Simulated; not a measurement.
Two states of CoAuS₂

```
CELL_PARAMETERS angstrom
3.83684 3.82871 0.00000
3.83684 -3.82871 0.00000
3.69385 0.00000 -4.65715
ATOMIC_POSITIONS crystal
S 0.99800 0.68000 0.77300
S 0.68000 0.99800 0.27300
Co 0.61730 0.37470 0.98900
Co 0.37470 0.61730 0.48900
S 0.51100 0.27500 0.71300
S 0.27500 0.51100 0.21300
Au 0.09470 0.90530 0.00000
Au 0.90530 0.09470 0.50000
```

Method: PBEsol, with U_eff = 7.0 eV on Co d (all-electron-ortho-atomic projectors); PAW, plane waves to 420 eV, 4×4×4 Γ-centred mesh, gaussian occupations (width 0.1602 eV), atoms fixed.

State A: Co3 up, Co4 up (collinear spin). State B: Co3 up, Co4 down (collinear spin).

Problem. Compare the two self-consistent states.

Solution. State A is lower by 23.5 meV an atom at zero smearing; in free energy at this smearing B lies +20.8 meV an atom from A.

```json
{"state": "A", "free energy (meV/atom)": "0.0", "largest moment in a small sphere (μB)": "2.23", "net moment (μB/cell)": "4.25", "gap on mesh (eV)": "metal", "pressure (GPa)": "17.2", "largest force (eV/Å)": "1.52"}
{"state": "B", "free energy (meV/atom)": "20.8", "largest moment in a small sphere (μB)": "2.23", "net moment (μB/cell)": "0.00", "gap on mesh (eV)": "metal", "pressure (GPa)": "17.1", "largest force (eV/Å)": "1.62"}
```

Origin: a known structure type with other elements, at an estimated volume, so it need not be a known compound. Caveats: another magnetic order, which this cell may not hold, can open a gap; the k mesh is coarse if the cell is a metal; atoms or cell far from equilibrium; wide smearing.

Time and hardware: of two timed runs behind this (inputs of 8 atoms), the shorter needed 3.7 min of wall time and the longer 4.1 min, on one thread (processor not recorded). The program was a development build.
